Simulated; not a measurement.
2 distorted cells of BF, built from the wurtzite structure. Level of theory: PBE (full-potential LAPW, scalar-relativistic, point nucleus). 3×3×1 Γ-centred k-points (coarse, not zone-converged), Fermi–Dirac occupations at kT = 0.15 eV. For a metal, stress, forces and moments on so few k-points can be far from the converged ones. No spin polarisation.

Question: Order these from lowest to highest E − TS per atom, as computed on this mesh.
A.
15.68 Å³ an atom
```yaml
crystal:
  lattice:
    - [3.62936, -0.16253, -0.00413]
    - [-1.95543, 3.17014, -0.02963]
    - [-0.00674, -0.05976, 5.60616]
  atoms:
    - { symbol: F, position: [0.38802, 0.17527, 0.91280] }
    - { symbol: F, position: [0.97446, 0.98554, 0.49541] }
    - { symbol: B, position: [0.56423, 0.29695, 0.31724] }
    - { symbol: B, position: [0.95829, 0.93760, 0.85167] }
```
B.
19.79 Å³ an atom
```yaml
crystal:
  lattice:
    - [3.89648, -0.08647, -0.12876]
    - [-2.02312, 3.25456, -0.02121]
    - [-0.21026, -0.16138, 6.34070]
  atoms:
    - { symbol: F, position: [0.22965, 0.59445, 0.67502] }
    - { symbol: F, position: [0.56755, 0.22391, 0.20558] }
    - { symbol: B, position: [0.18932, 0.53717, 0.05290] }
    - { symbol: B, position: [0.51487, 0.23541, 0.53084] }
```

Answer: A (lowest), B (+0.59 eV an atom).

From the lowest up, pressure and r.m.s. force: 0.8 GPa, 1.49 eV/Å; -5.9 GPa, 0.28 eV/Å.
